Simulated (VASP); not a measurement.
Wanted: the native input for a VASP 6.6.1 run.

```yaml
Task: single point
Functional: PBE
Potentials_or_basis: VASP PAW PBE potentials, release 64 (Cr_pv, N)
Cutoff: 520 eV
k_mesh: 10 × 10 × 10
Occupations: fermi-dirac, width 0.05 eV
Spin: collinear spin, ferromagnetic start
Starting_moments: "[3.0, 0.0] μB"
Further_INCAR_settings: ALGO = Normal; EDIFF = 1e-07; NBANDS = 20
```

The structure of CrN lies in POSCAR:

```
CrN
1.0
    2.6064777300      0.0000000000      0.0000000000
    0.0000000000      2.6064777300      0.0000000000
    0.0000000000      0.0000000000      2.6064777300
Cr N
1 1
Direct
    0.0000000000      0.0000000000      0.0000000000
    0.5000000000      0.5000000000      0.5000000000
```

The cell comes from a database or a generator and needn't be the stable form of this composition.

These files were run (other wordings do the same):

INCAR

```
SYSTEM = CrN
PREC = Accurate
ENCUT = 520
EDIFF = 1E-7
ISMEAR = -1
SIGMA = 0.05
LREAL = .False.
LASPH = .True.
NELM = 100
ALGO = Normal
ISIF = 2
LWAVE = .False.
LCHARG = .False.
ISPIN = 2
MAGMOM = 3 0
LORBIT = 11
LMAXMIX = 4
GGA = PE
NBANDS = 20
```

KPOINTS

```
regular mesh
0
Gamma
  10 10 10
  0 0 0
```

Potentials or basis: VASP PAW PBE potentials, release 64 (Cr_pv, N).

Run with:

```console
$ cat potpaw_PBE.64/Cr_pv/POTCAR potpaw_PBE.64/N/POTCAR > POTCAR
$ mpirun -np 1 vasp_std > vasp.out
```

It gave:

```json
{
  "Pressure": "-27.0 GPa",
  "Band gap on the k mesh": "none (metal or under the smearing width)",
  "Net moment": "1.09 μB per cell",
  "Site moments": "Cr +1.27; N -0.19 μB",
  "Valence electrons inside the program's atomic spheres": "Cr 10.75; N 3.59"
}
```

Caveat: so large a pressure means that the cell lies far from this level's equilibrium, or that cutoff or potentials fall short; a cell with one magnetic atom can't hold antiferromagnetic order, which such compounds often take.

Run time: 14 s on 1 thread of Intel(R) Xeon(R) 6975P-C (Granite Rapids), on a shared host, peak memory 0.15 GiB.
